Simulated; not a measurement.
Zn₂Cd₃O₅: competing structures

Computed with an electronic-structure code, DFT PBE, scalar-relativistic, plane waves, PAW. Settings: cutoff 420 eV, Γ-centred meshes spaced at most about 0.3 Å⁻¹, and about 0.25 Å⁻¹ or finer for metals (2π included), Gaussian smearing. No spin polarisation.

The zero of energy is the elements' standard structures at the same level (O₂ as a molecule); no fitted shifts are applied.

These are static total energies at zero pressure. The comparison covers the computed candidates alone. The zero gap of I-4m2, C2, I4/mmm may come from the functional, which often closes small gaps.

Invented guesses were relaxed alike, and ends that match in structure were merged. ΔE counts from the first row. Coordination counts O atoms around Cd and Zn (those within 1.25 times the shortest such distance or 1.15 times the sum of covalent radii, 1.27 where that leaves under three). The ends were matched against large subsets of the Crystallography Open Database and the Materials Project, so a missing match doesn't prove that a structure is unreported.

| # | reached from | type and space group | atoms | Å³/atom | coordination | ΔE (meV/atom) | gap on mesh (eV) | in databases |
| --- | --- | --- | --- | --- | --- | --- | --- | --- |
| 1 | Zn and Cd ordered on zinc blende sites | I-4m2 (No. 119) | 10 | 14.9 | Zn 4, Cd 4 | 0 | 0.00 | no match |
| 2 | a relaxed cell, shaken at random and relaxed again | C2 (No. 5) | 10 | 13.4 | Zn 4, Cd 5 | 78 | 0.00 | no match |
| 3 | Zn and Cd ordered on rock salt sites | I4/mmm (No. 139) | 10 | 12.3 | Zn 6, Cd 6 | 104 | 0.00 | no match |

The lowest: Space group I-4m2 (No. 119), tetragonal, a = 3.454 Å, c = 24.974 Å. Around Zn lie 4 O at 2.02 Å; Cd on a site of symmetry -4m2 is surrounded by 4 O at 2.21 Å; around Cd on a site of symmetry 2mm lie 4 O at 2.21 Å; O on a site of symmetry 2mm is surrounded by 2 Zn at 2.02 Å and 2 Cd at 2.21 Å; around O on a site of symmetry -4m2 lie 4 Cd at 2.21 Å; 1 more site not described. Its energy over the elements is −1.14 eV/atom. Whether it is stable depends on the other phases of the system, which aren't compared here. An observed structure of this formula, if there is one, may be missing.

```cif
data_structure
_symmetry_space_group_name_H-M 'I-4m2'
_symmetry_Int_Tables_number 119
_cell_length_a 3.4537
_cell_length_b 3.4537
_cell_length_c 24.9735
_cell_angle_alpha 90.000
_cell_angle_beta 90.000
_cell_angle_gamma 90.000
_cell_volume 297.88
loop_
_atom_site_label
_atom_site_type_symbol
_atom_site_symmetry_multiplicity
_atom_site_Wyckoff_symbol
_atom_site_fract_x
_atom_site_fract_y
_atom_site_fract_z
_atom_site_occupancy
Zn1 Zn 4 e 0.50000 0.50000 0.09738 1
Cd1 Cd 2 a 0.00000 0.00000 0.00000 1
Cd2 Cd 4 e 0.00000 0.00000 0.19472 1
O1 O 4 f 0.00000 0.50000 0.13923 1
O2 O 2 d 0.50000 0.00000 0.25000 1
O3 O 4 f 0.50000 0.00000 0.44452 1
```

The second: Space group C2 (No. 5), monoclinic, a = 4.815 Å, b = 5.378 Å, c = 10.614 Å, β = 103.1°. Zn is surrounded by 4 O at 1.99–2.08 Å; Cd on a site of symmetry 2 is surrounded by 3 O at 2.20–2.25 Å and 2 O at 2.45 Å; Cd on a site of symmetry 1 has 4 O at 2.20–2.35 Å and 1 O at 2.55 Å; O on a site of symmetry 1 has 2 Zn at 1.99–2.08 Å and 2 Cd at 2.20 Å; 2 more sites not described. Counting O atoms around Cd and Zn, the first has Zn 4, Cd 4 and the second has Zn 4, Cd 5. Shaken at random and relaxed again, row 1 came back. Shaken at random and relaxed again, row 3 falls into row 2, 26 meV/atom lower, so it is a saddle point or a shallow minimum. Cells without such a test can be saddle points. Some types were kept out of the candidates beforehand, so the set may lack a known form.
